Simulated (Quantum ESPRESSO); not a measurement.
# Na3B (P4/mmm) in Quantum ESPRESSO: single point with PBE+D3M

Aim: the single point of Na3B with PBE+D3M.

The COD entry that gives the cell may itself be a prediction, so a difference from it is no test against experiment.

Everything below comes from runs of Quantum ESPRESSO 7.5. Logs are shortened: lines on timing, memory, paths and dates and some standing lists are left out, and cuts for length are marked.

**1. The structure**

It takes space group P4/mmm (No. 123, tetragonal). Conventional cell: a = 4.511 Å, b = 4.511 Å, c = 3.530 Å, α = 90.00°, β = 90.00°, γ = 90.00°. Na (site symmetry 4/mmm) has 8 Na at 2.86 Å and 4 B at 3.19 Å as nearest neighbours. Na (site symmetry mmm) is surrounded by 8 Na at 2.86 to 3.19 Å and 4 B at 2.86 Å. Around B (site symmetry 4/mmm) lie 12 Na at 2.86 to 3.19 Å.

The cell was built by a generator and needn't be a form met in nature.

**2. Single point, PBE+D3M**

File run.py:

```python
import numpy as np
from ase.calculators.espresso import Espresso, EspressoProfile
from ase.io import read

atoms = read('POSCAR')

input_data = {
    'control': {'calculation': 'scf', 'prefix': 'pwscf', 'outdir': './tmp', 'tprnfor': True, 'tstress': True, 'disk_io': 'nowf'},
    'system': {'ecutwfc': 88.0, 'nbnd': 22, 'input_dft': 'pbe', 'occupations': 'smearing', 'smearing': 'mv', 'degauss': 0.00999582, 'vdw_corr': 'grimme-d3', 'dftd3_version': 5},
    'electrons': {'conv_thr': 8e-10, 'electron_maxstep': 120, 'mixing_beta': 0.5},
}
pseudopotentials = {'Na': 'Na.upf', 'B': 'B.upf'}
profile = EspressoProfile(command='pw.x', pseudo_dir='pseudo')
dft = Espresso(profile=profile, input_data=input_data, pseudopotentials=pseudopotentials, kpts=(6, 6, 8), koffset=(0, 0, 0))
atoms.calc = dft

print(f'energy {atoms.get_potential_energy():.8f} eV')
print('forces (eV/A)')
print(np.round(atoms.get_forces(), 6))
print('stress (eV/A^3, Voigt)')
print(np.round(atoms.get_stress(), 8))
print(f'Fermi level {dft.get_fermi_level():.4f} eV')
```

File POSCAR:

```
Na3B
1.0
    4.5112517200      0.0000000000      0.0000000000
    0.0000000000      4.5112517200      0.0000000000
    0.0000000000      0.0000000000      3.5295284600
Na B
3 1
Direct
    0.0000000000      0.0000000000      0.5000000000
    0.0000000000      0.5000000000      0.0000000000
    0.5000000000      0.0000000000      0.0000000000
    0.5000000000      0.5000000000      0.5000000000
```

Potentials or basis: PseudoDojo 0.4.1 SR PBEsol standard.

Command:

```bash
OMP_NUM_THREADS=1 python run.py
```

Standard output:

```text
energy -3813.87646497 eV
forces (eV/A)
[[0. 0. 0.]
 [0. 0. 0.]
 [0. 0. 0.]
 [0. 0. 0.]]
stress (eV/A^3, Voigt)
[ 0.03592108  0.03592108  0.02322112 -0.         -0.         -0.        ]
Fermi level 4.7779 eV
```

espresso.pwi:

```text
&CONTROL
   calculation      = 'scf'
   tstress          = .true.
   tprnfor          = .true.
   outdir           = './tmp'
   prefix           = 'pwscf'
   disk_io          = 'nowf'
   pseudo_dir       = 'pseudo'
/
&SYSTEM
   nbnd             = 22
   ecutwfc          = 88.0
   occupations      = 'smearing'
   degauss          = 0.00999582
   smearing         = 'mv'
   input_dft        = 'pbe'
   vdw_corr         = 'grimme-d3'
   dftd3_version    = 5
   ntyp             = 2
   nat              = 4
   ibrav            = 0
/
&ELECTRONS
   electron_maxstep = 120
   conv_thr         = 8e-10
   mixing_beta      = 0.5
/
&IONS
/
&CELL
/
&FCP
/
&RISM
/
ATOMIC_SPECIES
Na 22.98976928 Na.upf
B 10.81 B.upf

K_POINTS automatic
6 6 8  0 0 0

CELL_PARAMETERS angstrom
4.51125172000000 0.00000000000000 0.00000000000000
0.00000000000000 4.51125172000000 0.00000000000000
0.00000000000000 0.00000000000000 3.52952846000000

ATOMIC_POSITIONS angstrom
Na 0.0000000000 0.0000000000 1.7647642300  
Na 0.0000000000 2.2556258600 0.0000000000  
Na 2.2556258600 0.0000000000 0.0000000000  
B 2.2556258600 2.2556258600 1.7647642300
```

espresso.pwo:

```text
This program is part of the open-source Quantum ESPRESSO suite
     for quantum simulation of materials; please cite
         "P. Giannozzi et al., J. Phys.:Condens. Matter 21 395502 (2009);
         "P. Giannozzi et al., J. Phys.:Condens. Matter 29 465901 (2017);
         "P. Giannozzi et al., J. Chem. Phys. 152 154105 (2020);
     in publications or presentations arising from this work. More details at

Warning: card &CELL ignored
Warning: card &FCP ignored
Warning: card &RISM ignored

     IMPORTANT: XC functional enforced from input :
     Exchange-correlation= PBE
                           (   1   4   3   4   0   0   0)
     Any further DFT definition will be discarded
     Please, verify this is what you really want

     Message from routine setup:
     using ibrav=0 with symmetry is DISCOURAGED, use correct ibrav instead

     G-vector sticks info
     --------------------
     sticks:   dense  smooth     PW     G-vecs:    dense   smooth      PW
     Sum        2025    2025    593                54055    54055    8453

     Using Slab Decomposition

     bravais-lattice index     =            0
     lattice parameter (alat)  =       8.5250  a.u.
     unit-cell volume          =     484.7384 (a.u.)^3
     number of atoms/cell      =            4
     number of atomic types    =            2
     number of electrons       =        30.00
     number of Kohn-Sham states=           22
     kinetic-energy cutoff     =      88.0000  Ry
     charge density cutoff     =     352.0000  Ry
     scf convergence threshold =      8.0E-10
     mixing beta               =       0.5000
     number of iterations used =            8  plain     mixing
     Exchange-correlation= PBE
                           (   1   4   3   4   0   0   0)

     celldm(1)=   8.525030  celldm(2)=   0.000000  celldm(3)=   0.000000
     celldm(4)=   0.000000  celldm(5)=   0.000000  celldm(6)=   0.000000

     crystal axes: (cart. coord. in units of alat)
               a(1) = (   1.000000   0.000000   0.000000 )
               a(2) = (   0.000000   1.000000   0.000000 )
               a(3) = (   0.000000   0.000000   0.782383 )

     reciprocal axes: (cart. coord. in units 2 pi/alat)
               b(1) = (  1.000000  0.000000  0.000000 )
               b(2) = (  0.000000  1.000000  0.000000 )
               b(3) = (  0.000000  0.000000  1.278146 )

     PseudoPot. # 1 for Na read from file:
     Na.upf
     Pseudo is Norm-conserving, Zval =  9.0
     Generated using ONCVPSP code by D. R. Hamann
     Using radial grid of 2016 points,  4 beta functions with:
                l(1) =   0
                l(2) =   0
                l(3) =   1
                l(4) =   1

     PseudoPot. # 2 for B  read from file:
     B.upf
     Pseudo is Norm-conserving + core correction, Zval =  3.0
     Generated using ONCVPSP code by D. R. Hamann
     Using radial grid of 1534 points,  4 beta functions with:
                l(1) =   0
                l(2) =   0
                l(3) =   1
                l(4) =   1

     atomic species   valence    mass     pseudopotential
     Na                9.00    22.98977     Na( 1.00)
     B                 3.00    10.81000     B ( 1.00)

     16 Sym. Ops., with inversion, found

   Cartesian axes

     site n.     atom                  positions (alat units)
         1        Na     tau(   1) = (   0.0000000   0.0000000   0.3911917  )
         2        Na     tau(   2) = (   0.0000000   0.5000000   0.0000000  )
         3        Na     tau(   3) = (   0.5000000   0.0000000   0.0000000  )
         4        B      tau(   4) = (   0.5000000   0.5000000   0.3911917  )

     --------------------------------------------
     DFT-D3 Dispersion Correction (3-body terms):
     --------------------------------------------
       Reference C6 values for interpolation:

         atom   Coordination number   C6
         B          0.000           214.36
         B          0.971           150.74
         B          1.944           106.23
         B          2.913            62.89
         B          4.586            56.06
         Na         0.000          3216.06
         Na         0.968           372.21

       Values used:

         atom   Coordination number  R0_AB[au]  C6      C8
         Na        10.588            3.504    372.21  48432.19
         Na        11.962            3.504    372.21  48432.19
         Na        11.962            3.504    372.21  48432.19
         B          5.105            3.039     56.06   2233.91

         Molecular C6 ( Ry / a.u.^6 ) =      4171.70

     number of k points=    50  Marzari-Vanderbilt smearing, width (Ry)=  0.0100
                       cart. coord. in units 2pi/alat
        k(    1) = (   0.0000000   0.0000000   0.0000000), wk =   0.0069444
        k(    2) = (   0.0000000   0.0000000   0.1597682), wk =   0.0138889
        k(    3) = (   0.0000000   0.0000000   0.3195364), wk =   0.0138889
        k(    4) = (   0.0000000   0.0000000   0.4793046), wk =   0.0138889
        k(    5) = (   0.0000000   0.0000000  -0.6390729), wk =   0.0069444
        k(    6) = (   0.0000000   0.1666667   0.0000000), wk =   0.0277778
[... 42 lines left out ...]
        k(   49) = (  -0.5000000  -0.5000000   0.4793046), wk =   0.0138889
        k(   50) = (  -0.5000000  -0.5000000  -0.6390729), wk =   0.0069444

     Dense  grid:    54055 G-vectors     FFT dimensions: (  54,  54,  40)

     Initial potential from superposition of free atoms

     starting charge      29.9805, renormalised to      30.0000
     Starting wfcs are   19 randomized atomic wfcs +    3 random wfcs

     Self-consistent Calculation

     iteration #  1     ecut=    88.00 Ry     beta= 0.50
     Davidson diagonalization with overlap
     ethr =  1.00E-02,  avg # of iterations =  4.7

     Threshold (ethr) on eigenvalues was too large:
     Diagonalizing with lowered threshold

     Davidson diagonalization with overlap
     ethr =  6.74E-04,  avg # of iterations =  1.2

     total energy              =    -280.24685174 Ry
     estimated scf accuracy    <       0.19985959 Ry

     iteration #  2     ecut=    88.00 Ry     beta= 0.50
     Davidson diagonalization with overlap
     ethr =  6.66E-04,  avg # of iterations =  2.2
[... 43 lines left out ...]
     total energy              =    -280.31477442 Ry
     estimated scf accuracy    <          1.5E-09 Ry

     iteration #  9     ecut=    88.00 Ry     beta= 0.50
     Davidson diagonalization with overlap
     ethr =  4.95E-12,  avg # of iterations =  2.2

     End of self-consistent calculation

          k = 0.0000 0.0000 0.0000 (  6723 PWs)   bands (ev):

   -48.2885 -47.4797 -47.4692 -20.5601 -20.4795 -20.4795 -19.7777 -19.7777
   -19.6355 -19.6259 -19.5974 -19.5974  -2.0318   4.4596   4.6217   4.6217
     7.0275   8.5310  11.0043  11.2628  11.2628  12.3782

          k = 0.0000 0.0000 0.1598 (  6744 PWs)   bands (ev):

   -48.2881 -47.4796 -47.4690 -20.5645 -20.4755 -20.4755 -19.7808 -19.7808
   -19.6432 -19.6309 -19.5968 -19.5968  -1.8787   4.5155   4.7206   4.7206
     6.3029   8.6938  11.0540  11.1916  11.1916  12.5660
[... 97 lines left out ...]
          k = 0.0000-0.5000 0.4793 (  6782 PWs)   bands (ev):

   -48.2862 -47.4736 -47.4735 -20.6003 -20.4696 -20.4556 -19.7878 -19.7777
   -19.6669 -19.6519 -19.6055 -19.6021  -0.3517   3.0143   3.7187   5.5930
     5.7830   9.1418  10.1027  10.7810  11.6320  12.1271

          k = 0.0000-0.5000-0.6391 (  6788 PWs)   bands (ev):

   -48.2859 -47.4734 -47.4734 -20.6078 -20.4715 -20.4516 -19.7910 -19.7742
   -19.6733 -19.6546 -19.6050 -19.6014  -0.0749   3.1820   3.5967   5.1026
     5.7259   9.7317  10.8827  10.9108  11.0615  11.3183

          k = 0.1667 0.1667 0.0000 (  6740 PWs)   bands (ev):

   -48.2882 -47.4785 -47.4706 -20.5578 -20.4745 -20.4738 -19.7944 -19.7680
   -19.6355 -19.6283 -19.6153 -19.5887  -1.7619   3.0905   3.9629   6.2544
     7.0700   9.0045   9.5961  11.5860  11.6163  13.1625
[... 73 lines left out ...]
          k = 0.1667-0.5000 0.4793 (  6794 PWs)   bands (ev):

   -48.2862 -47.4736 -47.4736 -20.6044 -20.4695 -20.4588 -19.7996 -19.7630
   -19.6628 -19.6518 -19.6298 -19.5786  -0.2794   3.1740   3.8139   5.0647
     5.8320   8.9324   9.5434  10.7733  10.9295  12.3325

          k = 0.1667-0.5000-0.6391 (  6780 PWs)   bands (ev):

   -48.2859 -47.4734 -47.4734 -20.6126 -20.4714 -20.4566 -19.7977 -19.7627
   -19.6684 -19.6545 -19.6290 -19.5781  -0.0149   3.2952   3.7259   5.2586
     5.2748   9.4916   9.5774   9.9949  10.5086  12.3800

          k = 0.3333 0.3333 0.0000 (  6742 PWs)   bands (ev):

   -48.2878 -47.4761 -47.4735 -20.5532 -20.4638 -20.4631 -19.8314 -19.7510
   -19.6478 -19.6355 -19.6331 -19.5683  -1.1644   2.4776   3.1016   5.3851
     7.1526   9.5644  10.7954  12.7087  13.3077  13.3237
[... 43 lines left out ...]
          k = 0.3333-0.5000 0.4793 (  6748 PWs)   bands (ev):

   -48.2861 -47.4736 -47.4736 -20.6124 -20.4692 -20.4656 -19.8089 -19.7473
   -19.6552 -19.6516 -19.6492 -19.5606  -0.1178   3.5932   4.0188   4.2866
     5.7418   8.1548   8.8635   9.6182  11.9326  12.7665

          k = 0.3333-0.5000-0.6391 (  6740 PWs)   bands (ev):

   -48.2859 -47.4734 -47.4734 -20.6221 -20.4712 -20.4663 -19.8038 -19.7472
   -19.6589 -19.6543 -19.6482 -19.5601   0.1179   3.5565   4.0372   4.5408
     5.7419   8.1941   8.3588   8.5942  12.0472  12.8605

          k =-0.5000-0.5000 0.0000 (  6748 PWs)   bands (ev):

   -48.2875 -47.4749 -47.4749 -20.5509 -20.4580 -20.4580 -19.8517 -19.7436
   -19.6625 -19.6354 -19.6354 -19.5565  -0.8503   2.7730   2.7730   3.9704
     7.1922  11.0888  11.0888  12.7252  14.3242  14.5129

          k =-0.5000-0.5000 0.1598 (  6752 PWs)   bands (ev):

   -48.2873 -47.4747 -47.4747 -20.5626 -20.4598 -20.4598 -19.8444 -19.7432
   -19.6615 -19.6383 -19.6383 -19.5561  -0.7393   2.9244   2.9244   4.1478
     6.5441  10.7965  10.7965  12.2903  13.3535  13.4008

          k =-0.5000-0.5000 0.3195 (  6760 PWs)   bands (ev):

   -48.2867 -47.4741 -47.4741 -20.5900 -20.4644 -20.4644 -19.8276 -19.7421
   -19.6589 -19.6449 -19.6449 -19.5551  -0.4299   3.3489   3.3489   4.6678
     5.2885   9.7163   9.7163  10.3107  12.8296  12.8297

          k =-0.5000-0.5000 0.4793 (  6708 PWs)   bands (ev):

   -48.2861 -47.4736 -47.4736 -20.6162 -20.4691 -20.4691 -19.8119 -19.7411
   -19.6564 -19.6515 -19.6515 -19.5541  -0.0259   3.9157   3.9157   4.1804
     5.4732   8.4560   8.4560   8.6127  12.8953  12.8953

          k =-0.5000-0.5000-0.6391 (  6752 PWs)   bands (ev):

   -48.2859 -47.4733 -47.4733 -20.6267 -20.4711 -20.4711 -19.8057 -19.7407
   -19.6553 -19.6542 -19.6542 -19.5537   0.1922   3.7120   4.2351   4.2351
     6.1305   7.6559   7.8753   7.8753  12.9831  12.9831

     the Fermi energy is     4.7779 ev

!    total energy              =    -280.31477442 Ry
     estimated scf accuracy    <          1.2E-10 Ry
     smearing contrib. (-TS)   =      -0.00017355 Ry
     internal energy E=F+TS    =    -280.31460087 Ry

     The total energy is F=E-TS. E is the sum of the following terms:
     one-electron contribution =    -205.18044043 Ry
     hartree contribution      =     107.45499943 Ry
     xc contribution           =     -43.58630551 Ry
     ewald contribution        =    -138.80172189 Ry
     DFT-D3 Dispersion         =      -0.20113247 Ry

     convergence has been achieved in   9 iterations

     Forces acting on atoms (cartesian axes, Ry/au):

     atom    1 type  1   force =     0.00000000    0.00000000    0.00000000
     atom    2 type  1   force =     0.00000000    0.00000000    0.00000000
     atom    3 type  1   force =     0.00000000    0.00000000    0.00000000
     atom    4 type  2   force =     0.00000000    0.00000000    0.00000000

     Total force =     0.000000     Total SCF correction =     0.000000

     Computing stress (Cartesian axis) and pressure

          total   stress  (Ry/bohr**3)                   (kbar)     P=      -50.77
  -0.00039123   0.00000000   0.00000000          -57.55        0.00        0.00
   0.00000000  -0.00039123   0.00000000            0.00      -57.55        0.00
   0.00000000   0.00000000  -0.00025291            0.00        0.00      -37.20

=------------------------------------------------------------------------------=
   JOB DONE.
=------------------------------------------------------------------------------=
```

Run time: 59 s. Hardware: 1 thread of Intel Xeon Platinum 8488C (Sapphire Rapids), shared host; peak memory 0.2 GiB.

Results:

* Free energy: -3813.8768 eV
* Pressure: -5.1 GPa
* Band gap on the k mesh: none (metal or under the smearing width)

Levels at points of the mesh, in eV from the Fermi level:
```
              k point  band 11  band 12  band 13  band 14  band 15  band 16  band 17  band 18  band 19  band 20
   (0.00, 0.00, 0.00)   -24.38   -24.38    -6.81    -0.32    -0.16    -0.16     2.25     3.75     6.23     6.48
  (0.00, 0.00, -0.50)   -24.37   -24.37    -5.24    -2.47     0.71     0.71     2.09     3.31     5.08     5.08
  (0.00, -0.50, 0.00)   -24.39   -24.38    -6.11    -3.22     0.21     2.33     2.34     2.97     3.96     7.35
 (0.00, -0.50, -0.50)   -24.38   -24.38    -4.85    -1.60    -1.18     0.32     0.95     4.95     6.10     6.13
 (-0.50, -0.50, 0.00)   -24.41   -24.33    -5.63    -2.00    -2.00    -0.81     2.41     6.31     6.31     7.95
(-0.50, -0.50, -0.50)   -24.43   -24.33    -4.59    -1.07    -0.54    -0.54     1.35     2.88     3.10     3.10
```

Caveat: the potentials were made for another functional, which shifts forces and pressure; pairwise dispersion overbinds metals, which lowers pressure and volume.
